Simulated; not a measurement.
# GdS (rocksalt): which electronic and magnetic state is lowest

An exercise on one series of results from a longer session: the logs are not shown, and one member is left open.

Method: DFT PBE, scalar-relativistic, plane waves, PAW.

5 further runs of the same task are left out: 5 that didn't finish.

## The structure to begin with

The structure is cubic, space group Fm-3m (No. 225). Conventional cell: a = 5.610 Å, b = 5.610 Å, c = 5.610 Å, α = 90.00°, β = 90.00°, γ = 90.00°. Gd (site symmetry m-3m) has 6 S at 2.81 Å as nearest neighbours. S (site symmetry m-3m) is surrounded by 6 Gd at 2.81 Å.

As a file:

```cif
data_structure
_symmetry_space_group_name_H-M 'Fm-3m'
_symmetry_Int_Tables_number 225
_cell_length_a 5.6104
_cell_length_b 5.6104
_cell_length_c 5.6104
_cell_angle_alpha 90.000
_cell_angle_beta 90.000
_cell_angle_gamma 90.000
_cell_volume 176.59
loop_
_atom_site_label
_atom_site_type_symbol
_atom_site_symmetry_multiplicity
_atom_site_Wyckoff_symbol
_atom_site_fract_x
_atom_site_fract_y
_atom_site_fract_z
_atom_site_occupancy
Gd1 Gd 4 b 0.50000 0.00000 0.00000 1
S1 S 4 a 0.00000 0.00000 0.00000 1
```

This cell comes from an earlier session at PBE: 22.074 Å³/atom at 0.00 GPa, on a 10×10×10 mesh, a metal on this mesh, moments in the atoms' spheres Gd 6.74 μB.

The first run:

Contents of input.yaml:

```yaml
crystal:
  lattice:
    - [0.0, 2.8051864049, 2.8051864049]
    - [2.8051864049, 0.0, 2.8051864049]
    - [2.8051864049, 2.8051864049, 0.0]
  atoms:
    - { symbol: Gd, position: [0.5, 0.5, 0.5] }
    - { symbol: S, position: [0.0, 0.0, 0.0] }
basis:
  ecutwfc: 420
  ecutrho_ratio: 4
kpoints:
  mp_grid: { grid: [10, 10, 10] }
hamiltonian:
  xc: pbe
scf:
  occupations: { method: gaussian, width: 0.05 }
output:
  forces: true
  stress: true
  eigenvalues: true
```

The run is started by

```sh
$ dft run input.yaml --threads 2 --pin off --max-ram 2662MiB --backend cpu --events-out ev --progress --plain --runs-dir out
```

Among the steps run: No spin polarisation; Antiferromagnetic, doubled cell, propagation vector (0, 0, 1/2); Antiferromagnetic, doubled cell, propagation vector (0, 1/2, 1/2); Small parallel starting moments.

One of the session's tables, all rows but one given; the rest of the session is left out.

It belongs to the step «The magnetic starts side by side». 

```
                                                            start  from the base state (meV/atom)  pressure (GPa)
                                                    ferromagnetic                             0.0            0.00
                                             no spin polarisation                          3592.0           -0.75
  antiferromagnetic, doubled cell, propagation vector (0, 0, 1/2)                               ?               ?
antiferromagnetic, doubled cell, propagation vector (0, 1/2, 1/2)                            -3.5            0.02
                                  small parallel starting moments                             0.0            0.00
```

Q: Estimate the row for antiferromagnetic, doubled cell, propagation vector (0, 0, 1/2) from the others.

The run gave: from the base state (meV/atom): -16.4; pressure (GPa): -0.08. In the column «from the base state (meV/atom)» it is the lowest.

Propagation vectors are in units of the typed cell's reciprocal vectors.

Limits of these values: Only a few orders and starts were tried, so a lower state isn't excluded. Warnings in the runs' records: anti translation declined, given moment on shells.

Wall times, where recorded: PBE single point (5 runs, 2 to 4 atoms), 3.6 to 13 s each; PBE fixed-volume relaxation (3 runs, 4 atoms), 27 to 30 s each. They ran on 2 threads of Intel Xeon Platinum 8259CL (Skylake/Cascade Lake). The times give a sense of scale, and aren't a controlled comparison. The hosts were shared with other jobs. The program was a development build.
